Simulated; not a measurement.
Method: DFT PBE, scalar-relativistic, plane waves, PAW. All cells share a 420 eV cutoff and Γ-centred k meshes spaced at most about 0.3 Å⁻¹ (about 0.25 or finer for metals, 2π included). No spin polarisation.

Temperature and zero-point effects are left out.

Question: Order these relaxed structures of Mg3CdS2 by energy, lowest first, with the energy over the lowest of them.
A.

```cif
data_structure
_symmetry_space_group_name_H-M 'P6/mmm'
_symmetry_Int_Tables_number 191
_cell_length_a 6.5399
_cell_length_b 6.5399
_cell_length_c 3.5811
_cell_angle_alpha 90.000
_cell_angle_beta 90.000
_cell_angle_gamma 120.000
_cell_volume 132.64
loop_
_atom_site_label
_atom_site_type_symbol
_atom_site_symmetry_multiplicity
_atom_site_Wyckoff_symbol
_atom_site_fract_x
_atom_site_fract_y
_atom_site_fract_z
_atom_site_occupancy
Mg1 Mg 3 f 0.00000 0.50000 0.00000 1
Cd1 Cd 1 a 0.00000 0.00000 0.00000 1
S1 S 2 d 0.66667 0.33333 0.50000 1
```

B.

```cif
data_structure
_symmetry_space_group_name_H-M 'P-6m2'
_symmetry_Int_Tables_number 187
_cell_length_a 6.0758
_cell_length_b 6.0758
_cell_length_c 11.5703
_cell_angle_alpha 90.000
_cell_angle_beta 90.000
_cell_angle_gamma 120.000
_cell_volume 369.89
loop_
_atom_site_label
_atom_site_type_symbol
_atom_site_symmetry_multiplicity
_atom_site_Wyckoff_symbol
_atom_site_fract_x
_atom_site_fract_y
_atom_site_fract_z
_atom_site_occupancy
Mg1 Mg 3 k 0.83724 0.16276 0.50000 1
Cd1 Cd 1 a 0.00000 0.00000 0.00000 1
S1 S 2 g 0.00000 0.00000 0.65087 1
```

C.

```cif
data_structure
_symmetry_space_group_name_H-M 'P-6m2'
_symmetry_Int_Tables_number 187
_cell_length_a 4.6291
_cell_length_b 4.6291
_cell_length_c 7.3263
_cell_angle_alpha 90.000
_cell_angle_beta 90.000
_cell_angle_gamma 120.000
_cell_volume 135.96
loop_
_atom_site_label
_atom_site_type_symbol
_atom_site_symmetry_multiplicity
_atom_site_Wyckoff_symbol
_atom_site_fract_x
_atom_site_fract_y
_atom_site_fract_z
_atom_site_occupancy
Mg1 Mg 1 b 0.00000 0.00000 0.50000 1
Mg2 Mg 1 c 0.33333 0.66667 0.00000 1
Mg3 Mg 1 d 0.33333 0.66667 0.50000 1
Cd1 Cd 1 a 0.00000 0.00000 0.00000 1
S1 S 2 i 0.66667 0.33333 0.28959 1
```

D.

```cif
data_structure
_symmetry_space_group_name_H-M 'P-3m1'
_symmetry_Int_Tables_number 164
_cell_length_a 3.6259
_cell_length_b 3.6259
_cell_length_c 10.7660
_cell_angle_alpha 90.000
_cell_angle_beta 90.000
_cell_angle_gamma 120.000
_cell_volume 122.58
loop_
_atom_site_label
_atom_site_type_symbol
_atom_site_symmetry_multiplicity
_atom_site_Wyckoff_symbol
_atom_site_fract_x
_atom_site_fract_y
_atom_site_fract_z
_atom_site_occupancy
Mg1 Mg 1 b 0.00000 0.00000 0.50000 1
Mg2 Mg 2 d 0.33333 0.66667 0.21570 1
Cd1 Cd 1 a 0.00000 0.00000 0.00000 1
S1 S 2 d 0.33333 0.66667 0.64203 1
```

E.

```cif
data_structure
_symmetry_space_group_name_H-M 'P6/mmm'
_symmetry_Int_Tables_number 191
_cell_length_a 5.2546
_cell_length_b 5.2546
_cell_length_c 9.5805
_cell_angle_alpha 90.000
_cell_angle_beta 90.000
_cell_angle_gamma 120.000
_cell_volume 229.08
loop_
_atom_site_label
_atom_site_type_symbol
_atom_site_symmetry_multiplicity
_atom_site_Wyckoff_symbol
_atom_site_fract_x
_atom_site_fract_y
_atom_site_fract_z
_atom_site_occupancy
Mg1 Mg 2 d 0.33333 0.66667 0.50000 1
Mg2 Mg 1 a 0.00000 0.00000 0.00000 1
Cd1 Cd 1 b 0.00000 0.00000 0.50000 1
S1 S 2 e 0.00000 0.00000 0.23641 1
```

Answer: D (0 meV/atom), A (237 meV/atom), B (646 meV/atom), E (926 meV/atom), C (971 meV/atom). Forms: D P-3m1; A P6/mmm; B P-6m2; E P6/mmm; C P-6m2. Counting S atoms around Cd and Mg (those within 1.25 times the shortest such distance or 1.15 times the sum of covalent radii, 1.27 where that leaves under three; the shortest distance is added where it exceeds 1.18 times the sum of covalent radii; a slash parts the counts of unlike sites): D has Mg 3/6, Cd 6 from 4.4 Å; A has Mg 4, Cd 12 from 4.2 Å; B has Mg 2, Cd 2 from 4.0 Å; E has Mg 2/6 from 3.9 Å, Cd 2; C has Mg 6 from 3.1 Å/6 from 3.4 Å, Cd 6 from 3.4 Å. All come from invented guesses.

Weakly bound directions are ill-defined at this level, which has no dispersion term (P-6m2 at 61.6 Å³/atom), and this can change margins and order among such cells. Cd atoms have no neighbour within bonding distance in P-6m2 at 61.6 Å³/atom, so such a cell has in effect fallen apart. Cells relaxed within their symmetry can be saddle points. Some types were kept out of the candidates beforehand, so the set may lack a known form.
